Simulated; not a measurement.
input.yaml

```yaml
crystal:
  lattice:
    - [14.0, 0.0, 0.0]
    - [0.0, 14.4, 0.0]
    - [0.0, 0.0, 14.8]
  atoms:
    - { symbol: Pt, position: [0.5, 0.5, 0.5], spin: 4.0 }
  symmetry: { detect: false, time_reversal: true }
hamiltonian:
  xc: pbe
  pseudopotentials:
    kind: paw
    paw:
      Pt: "pseudopotentials/Pt.paw"
basis:
  ecutwfc: 420
  fft_grid_basis: typed
kpoints:
  mp_grid: { grid: [1, 1, 1], shift: [0, 0, 0] }
magnetization:
  spin_polarized: true
scf:
  occupations: { method: fermi_dirac, width: 0.01 }
```

and its output:

```
Warning: where an SCF of this run starts from atoms to list the orders of its open shells, Pt (site 0, from 0) starts with 1.00 μB on its 5d shell and 1.00 μB on its 6s shell, in the place of the 4.00 μB that the deck gives it: its open shells can hold no more by Hund's first rule. To start from spheres of the given moment, type scf.initial_density.shell_occupations: []
Engine: dft, x86_64-unknown-linux-gnu
Pseudopotentials: kind: paw
Pseudopotential: Pt, paw, valence charge 18, recommended cutoff 420 eV (normal) 
Functional definition: PBE
  parameter kappa = 0.804
  parameter beta = 0.06672455060314922
  exchange = pbe_x(kappa = kappa, mu = beta*pi^2/3)
  correlation = pbe_c(beta = beta)
Crystal: 1 atoms, lattice volume = 2983.680 Å³
Basis set: ecut = 420 eV, 58327 PW (Γ)
Bands: 15, of which v1, the nominal top of the filled ones, is band 9 counted from 1 (8 counted from 0)
Symmetry: 1 space group operations
k-points: 1
Non-local potential: Pt, projectors of the file, l = 0: 3, l = 1: 2, l = 2: 2, l = 3: 1
PAW form: soft (Blöchl's): semilocal exchange-correlation on the pseudo side does not see the compensation charge
PAW one-centre angular grid: Pt, 590 points (default); XC on 64 Gauss nodes
Initial density: superposition of atomic densities (neutral atoms: chi_scale 0, normalization atom)
Starting moments: Σ|m| = 4 μB on 1 of 1 site
Initial wavefunctions: pseudopotential atomic-orbital guess
Functional: x = pbe(κ = 0.804, μ = 0.2195149727645171), c = pbe(β = 0.06672455060314922)
iter 1 solved again at ethr=3.07e-6 eV; its pass at ethr=3.10e-3 eV (dr2=5.52e-4 eV) is discarded
SCF iter   1: F=—  HF=-12517.409955 eV  |F-HF|=—  |Δ(HF+E_count)|=         —  Δρ=2.65e-4 (↑2.35e-4 ↓2.65e-4)  dr2=5.66e-4  dr2_m=1.63e-3  M=2.000 μB ∫|m|=2.001 μB  β_m=0.65  ethr=3.07e-6  ⟨swp⟩=3.5  Hψ=283  notcnv=0
Mixer restart at iter 1: flushing history
spin=Collinear: Resta preconditioning applied to the charge; magnetization (m = ρ↑ − ρ↓) channel mixes plain (no charge-response kernel on spin).
SCF iter   2: F=—  HF=-12517.409606 eV  |F-HF|=—  |Δ(HF+E_count)|=   3.49e-4  Δρ=1.51e-4 (↑1.51e-4 ↓7.58e-5)  dr2=1.77e-4  dr2_m=3.44e-4  M=2.000 μB ∫|m|=2.001 μB  β_m=0.62  ethr=3.07e-6  ⟨swp⟩=5.5  Hψ=68  notcnv=0
SCF iter   3: F=—  HF=-12517.541510 eV  |F-HF|=—  |Δ(HF+E_count)|=         —  Δρ=4.33e-3 (↑1.44e-5 ↓4.33e-3)  dr2=1.10e-1  dr2_m=1.28e-1  M=2.000 μB ∫|m|=2.003 μB  β_m=1.00  ethr=9.84e-7  ⟨swp⟩=3.5  Hψ=64  notcnv=0  κ⁻¹=1.0e0(r=1)
SCF iter   4: F=—  HF=-12517.486742 eV  |F-HF|=—  |Δ(HF+E_count)|=   5.48e-2  Δρ=2.47e-4 (↑2.47e-4 ↓9.97e-5)  dr2=1.96e-4  dr2_m=7.33e-4  M=2.000 μB ∫|m|=2.005 μB  β_m=0.62  ethr=2.78e-4  ⟨swp⟩=2.5  Hψ=55  notcnv=0
SCF iter   5: F=—  HF=-12517.487265 eV  |F-HF|=—  |Δ(HF+E_count)|=   5.23e-4  Δρ=1.00e-4 (↑1.00e-4 ↓4.60e-5)  dr2=2.44e-5  dr2_m=1.36e-4  M=2.000 μB ∫|m|=2.005 μB  β_m=0.81  ethr=1.09e-6  ⟨swp⟩=2.0  Hψ=73  notcnv=0
SCF iter   6: F=—  HF=-12517.487390 eV  |F-HF|=—  |Δ(HF+E_count)|=   1.25e-4  Δρ=2.67e-5 (↑2.67e-5 ↓1.41e-5)  dr2=1.81e-5  dr2_m=6.80e-6  M=2.000 μB ∫|m|=2.005 μB  β_m=0.67  ethr=1.36e-7  ⟨swp⟩=2.0  Hψ=49  notcnv=0  defer=2
SCF iter   7: F=—  HF=-12517.487393 eV  |F-HF|=—  |Δ(HF+E_count)|=   3.14e-6  Δρ=2.77e-6 (↑2.77e-6 ↓1.99e-6)  dr2=1.41e-7  dr2_m=1.17e-7  M=2.000 μB ∫|m|=2.005 μB  β_m=0.72  ethr=1.01e-7  ⟨swp⟩=2.5  Hψ=45  notcnv=0  defer=2
SCF iter   8: F=—  HF=-12517.487393 eV  |F-HF|=—  |Δ(HF+E_count)|=   1.04e-7  Δρ=3.52e-7 (↑3.26e-7 ↓3.52e-7)  dr2=5.04e-9  dr2_m=1.82e-9  M=2.000 μB ∫|m|=2.005 μB  β_m=0.67  ethr=7.81e-10  ⟨swp⟩=2.0  Hψ=46  notcnv=0  defer=2
SCF iter   9: F=-12517.487393 eV  HF=-12517.487393 eV  |F-HF|=4.62e-9  |Δ(HF+E_count)|=   6.14e-9  Δρ=1.69e-6 (↑7.48e-8 ↓1.69e-6)  dr2=3.16e-8  dr2_m=1.99e-8  M=2.000 μB ∫|m|=2.005 μB  ethr=2.80e-11  ⟨swp⟩=1.0  Hψ=87  notcnv=0
SCF 1 converged in 9 iterations: F = -12517.487393 eV  dr2 = 3.16e-8
iteration 9: the least curvature of the free energy that was read at this close is 0.002 (0.110 in the run's own bands): near zero (its residual is 0.003), and the free energy falls along no way that was tried (none was if the reading's last walks met no value under 0.05)
smearing (spin ↓): bands 7 to 8 share 1.000 electrons (bands counted from 0; each is filled to between 0.4999 and 0.5001 of a full level; at each k-point the levels lie within 4.6e-6 eV, against a smearing width of 0.0100 eV). The entropy term TS of this state is 0.0139 eV
SCF converged after 9 iterations
Magnetization: 2.0000 μB (10.0000 up, 8.0000 down)
Absolute magnetization: 2.0025 μB (∫|ρ↑−ρ↓|, with the PAW one-centre terms)
Spin contamination: 0.0006 ħ² per cell (⟨S²⟩ above its minimum at these occupations)
Per-site moments (μB) at R_I (Å): [(1.9999905594004599, 5.775)]
Free energy (F): -12517.487393 eV
Harris-Foulkes:  -12517.487393 eV  (|F-HF|=4.62e-9)
Internal energy: -12517.473530 eV  (E = F + TS)
E sigma→0 (E₀):  -12517.480462 eV
Entropy (-TS):   -0.013863 eV (-13.863 meV/atom)
Fermi energy:    -5.278874 eV
--- Per-component energies (eV) ---
  E_band       = -597.072059
  E_kinetic    = 637.893601
  E_local      = -5523.574250  (includes V_loc(G=0)·N_el)
  E_nonlocal   = 205.151235
  E_hartree    = 2335.200283
  E_xc         = -256.626064
  E_vxc        = -295.385642  (∫ρ·V_xc dr)
  E_paw        = -9456.130017  (= ΣΔE_a)
  E_vpaw       = -291.558153  (= ΣTr[D̂ρ^β])
  E_aug_tail   = 0.000201  (compensation charges beyond the density's cutoff)
  E_ewald      = -459.388518
  E_smearing   = -0.013863  (= −TS)
  E_closure    = 0.000000  (closes the sum)
  Σ components = -12517.487393   (vs F -12517.487393, Δ=0.00e0)
--- Band table (eV) ---
  k-point 0 ↑: bands = ["-101.6700", "-56.0264", "-56.0260", "-56.0260", "-6.6026", "-6.6022", "-6.2127", "-6.2127", "-6.2125", "-5.9315", "-0.9399", "-0.9388", "-0.9375", "-0.0388", "0.6760"]
  k-point 0 ↓: bands = ["-101.2160", "-55.4367", "-55.4365", "-55.4365", "-5.5816", "-5.5816", "-5.5815", "-5.2789", "-5.2789", "-4.9129", "-0.2876", "-0.2848", "-0.2813", "0.0884", "0.7578"]
```

Timing: the run behind this needed 53 s (wall time) on 2 threads (processor not recorded). The program was a development build.
